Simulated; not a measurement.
## Si3N4: Electric field gradients

The cell is an entry of the Crystallography Open Database (COD), its atoms then relaxed with PBE in this cell.

```cif
data_Si3N4
_symmetry_space_group_name_H-M 'P31c'
_symmetry_Int_Tables_number 159
_cell_length_a 7.7523
_cell_length_b 7.7523
_cell_length_c 5.6198
_cell_angle_alpha 90.000
_cell_angle_beta 90.000
_cell_angle_gamma 120.000
loop_
_atom_site_label
_atom_site_type_symbol
_atom_site_symmetry_multiplicity
_atom_site_Wyckoff_symbol
_atom_site_fract_x
_atom_site_fract_y
_atom_site_fract_z
Si1 Si 6 c 0.0823 0.5118 0.6863
Si7 Si 6 c 0.2536 0.1677 0.4799
N13 N 2 a 0.0000 0.0000 0.4810
N15 N 2 b 0.3333 0.6667 0.6273
N17 N 6 c 0.6559 0.6102 0.4592
N23 N 6 c 0.3164 0.3186 0.7270
```

One atom of each set is listed.

Computed with an electronic-structure code: DFT, r2SCAN, plane waves and PAW, scalar-relativistic, 500 eV cutoff, Γ-centred 4×4×5 k-points, Fermi–Dirac smearing 0.02 eV.

Conventions: |V_zz| ≥ |V_yy| ≥ |V_xx|, η = (V_xx − V_yy)/V_zz, C_Q = eQV_zz/h.

N-14: I = 1, Q = 20.44 mb. Nuclear quadrupole moments: year-2017 set (Pyykkö).

| site | atoms | first shell | V_zz (10²¹ V/m²) | η | C_Q (MHz) |
| --- | --- | --- | --- | --- | --- |
| Si1 | 6 | 4 N at 1.73–1.75 Å | 1.59 | 0.95 | – |
| Si7 | 6 | 4 N at 1.72–1.74 Å | 0.89 | 0.76 | – |
| N13 | 2 | 3 Si at 1.73 Å | -5.59 | 0.00 | -2.76 |
| N15 | 2 | 3 Si at 1.73 Å | -3.72 | 0.00 | -1.84 |
| N17 | 6 | 3 Si at 1.74–1.75 Å | -4.49 | 0.13 | -2.22 |
| N23 | 6 | 3 Si at 1.72–1.74 Å | -4.40 | 0.11 | -2.17 |

An axis of threefold or higher order runs through N13 and N15, so V_zz lies along it and η is zero. At N17 and N23 V_zz stands upright on the plane through its three neighbours (within 4°) in each case.

Si has no stable isotope with a ground-state quadrupole moment in the table, so no C_Q is given.

Where η is near 1 the sign of V_zz means little.

The run took 2 min of wall time (2 min of CPU time) and 1.2 GiB at its peak, on 1 thread of Arm Neoverse V2 (aarch64; 8 cores open to the job, memory cap 2.5 GiB, no GPU), a shared host with a load of 0.6 a core.
